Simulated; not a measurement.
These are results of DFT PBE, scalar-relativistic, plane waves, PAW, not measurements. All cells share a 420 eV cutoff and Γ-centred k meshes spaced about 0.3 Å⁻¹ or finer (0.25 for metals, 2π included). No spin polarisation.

All energies are static (0 K, no zero-point motion).

Two relaxed structures of Au2S2O:

A.

```xyz
5
Lattice="4.1837 0.0000 0.0000 0.0000 4.1837 0.0000 0.0000 0.0000 8.0007" Properties=species:S:1:pos:R:3 pbc="T T T"
S     2.0919    2.0919    5.8250
S     2.0919    2.0919    2.8005
Au    0.0000    2.0919    4.1948
Au    2.0919    0.0000    4.1948
O     2.0919    2.0919    7.3142
```

B.

```xyz
5
Lattice="5.2191 -2.5156 0.0000 5.2191 2.5156 0.0000 -0.4399 0.0000 4.8391" Properties=species:S:1:pos:R:3 pbc="T T T"
S     2.5351    0.0000    3.3760
S     8.2422    0.0000    0.9729
Au    7.5103    0.0000    3.3472
Au    2.3519    0.0000    0.9172
O     9.7393    0.0000    1.1181
```

Problem. Which is lower in energy, and by how much?

Solution. A is lower, by 69 meV/atom. A has space group P4mm (No. 99), 28.0 Å³/atom and no gap on its mesh; B has space group Cm (No. 8), 25.4 Å³/atom and no gap. Counting Au or S atoms around O (for each partner element, those within 1.25 times its shortest distance or 1.15 times the sum of covalent radii, where it is the nearest in units of that sum or under 1.3), A and B both have O 1. Both come from trial cells of a structure search.

No dispersion correction is applied, so the spacing and binding between layers, chains or molecules are poorly described (P4mm, Cm), and this can change margins and order among such cells. Spin–orbit coupling, which can matter for Au, is left out. Trial moments fell under 0.15 μB along the way in P4mm and Cm; another start might hold them. A has imaginary phonons (to 137i cm⁻¹), so it is a saddle point at this level. Other cells relaxed within their symmetry can be saddle points.

Wall-clock times, where recorded: PBE single point (4 runs, 5 atoms), 24 to 43 s each on one thread; PBE phonon run, 7.1 min on 3 threads; PBE cell relaxation (2 runs, 5 atoms), 3 to 16 min each on one thread. They ran on Arm Neoverse V1. Launch command of the longest: `dft run input.yaml --threads 1 --pin off --max-ram 2560MiB --backend cpu --events-out ev --progress --plain --runs-dir out`. The times give a sense of scale, and aren't a controlled comparison. The hosts were shared with other jobs. The program was a development build.
